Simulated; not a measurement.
# ¹⁷O NMR of the central transition in WO₃ at a changed volume

Cell: a Materials Project structure (computed, not necessarily an observed phase), relaxed with PBE at fixed cell and then changed (volume scaled by 0.98).

```cif
data_WO3
_symmetry_space_group_name_H-M 'P4/ncc:1'
_symmetry_Int_Tables_number 130
_cell_length_a 5.2014
_cell_length_b 5.2014
_cell_length_c 7.8461
_cell_angle_alpha 90.000
_cell_angle_beta 90.000
_cell_angle_gamma 90.000
loop_
_atom_site_label
_atom_site_type_symbol
_atom_site_symmetry_multiplicity
_atom_site_Wyckoff_symbol
_atom_site_fract_x
_atom_site_fract_y
_atom_site_fract_z
W W 4 c 0.0000 0.5000 0.2161
O5 O 8 f 0.2982 0.2982 0.7500
O13 O 4 c 0.0000 0.5000 0.9938
```

One atom of each set is listed.

All values are calculated (DFT, PBE, plane waves and PAW (field gradients read without the response of the frozen cores, which leaves them typically 4 to 6 % off), scalar-relativistic, 420 eV cutoff, Γ-centred 4×4×3 k-points, Fermi–Dirac smearing 0.02 eV), not measured.

¹⁷O has I = 5/2 and Q = -25.58 mb (Pyykkö 2018); at 28.2 T its Larmor frequency is ν₀ = 162.8 MHz. Only the quadrupole interaction is simulated: positions count from each site's isotropic chemical shift, and J coupling is left out, as are shift anisotropy and dipolar coupling, which fast spinning averages.

Problem. What does the ¹⁷O spectrum (fast magic-angle spinning) show for each site?

Solution. 

```tsv
site	first shell	C_Q (MHz)	η	P_Q (MHz)	δ_QIS (ppm)	breadth (kHz)
O5	2 W at 1.89 Å, angle 158°	-2.79	0.49	2.90	-1.90	0.718
O13	2 W at 1.74–2.18 Å, angle 180°	-0.989	0.00	0.989	-0.222	0.0773
```

δ_QIS = −(ν_Q²/30ν₀²)[I(I+1) − 3/4](1 + η²/3) × 10⁶ ppm with ν_Q = 3|C_Q|/[2I(2I−1)]; it falls as 1/B₀² in ppm, and the breadth as 1/B₀ in kHz.

An axis of threefold or higher order runs through O13, so V_zz lies along it and η is zero.

Without spin–orbit coupling the gradients at and beside W can be off by some per cent, at some sites by more. At this changed cell the PBE pressure is 8 GPa. The atoms aren't relaxed in the changed cell (largest force 0.5 eV/Å).

The run took 8.8 s of wall time (8.7 s of CPU time) and 0.56 GiB at its peak, on 1 thread of AMD EPYC 9R14 (Zen 4) (x86_64; 16 cores open to the job, memory cap 3.0 GiB, no GPU), a shared host with a load of 0.2 a core.
